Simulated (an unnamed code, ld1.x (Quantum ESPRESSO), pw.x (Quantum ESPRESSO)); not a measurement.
From atom to crystal: TM potential for osmium

```json
{"Element": "osmium (Os)", "Generator": "ld1.x (Quantum ESPRESSO) 7.5", "Type": "norm-conserving Troullier–Martins (Kleinman–Bylander form)", "Functional": "PBEsol", "Relativity": "scalar-relativistic", "Frozen core": "[Xe] 4f14", "Valence charge": "8", "Reference configuration": "5d6 6s2 6p0", "Partial waves": "6p (bound, empty): rc 3.90 bohr; 5d (bound): rc 2.50 bohr; 5f channel at 0.05 Ry: rc 3.00 bohr; 6s (bound): rc 1.90 bohr", "Local potential": "the s channel", "Core correction": "a·sin(br)/r model core, default radius (core density twice the valence density)"}
```

Crystal test: sc Os in pw.x 7.5, no spin, 13³ k-points, Fermi–Dirac smearing 0.01 Ry, cutoffs 75/300 Ry. The reference is all-electron LAPW (unnamed code) with the same functional, mesh and smearing; V0 and B0 come from Birch–Murnaghan fits to the pressures at five volumes. Errors are pseudo minus all-electron; Δ is the rms difference of the E(V) curves that follow from these fits, minima aligned, over ±6 % about the mean V0. Mesh and smearing are coarse, so the numbers serve the comparison and aren't converged zero-temperature values; the lattice is a test structure that the element need not adopt.

All-electron: a0 = 2.531 Å (V0 = 16.22 Å³/atom), B0 = 294.0 GPa.

**Question.** How far does the potential miss the all-electron equation of state?

**Answer.** mean pressure error (GPa): +2.54; a0 (Å): 2.539; a0 error (%): +0.29; B0 error (%): -1.6; Δ (meV/atom): 8.9. The largest radius (3.90 bohr) exceeds half the bond length (2.39 bohr), so the spheres overlap, which is one possible source of error among others.

```csv
V (Å³/atom),P all-electron (GPa),P pseudo (GPa)
15.412,16.99,19.88
15.817,7.89,10.60
16.223,-0.01,2.52
16.629,-6.86,-4.50
17.034,-12.81,-10.62
```

**Question.** At the middle volume, how do free energy and pressure move when the wave cutoff is lowered (ecutrho kept at four times it)?

**Answer.**

```csv
cutoff (Ry),shift of F (meV/atom),shift of P (GPa)
34,+45.6,-1.93
45,+20.1,-0.13
60,+5.4,-0.32
```

The run at the middle volume (84 k-points, 7 iterations) took about 11 s on one core of a shared host (Neoverse-V2, 192 threads, 742 GiB, load 112).
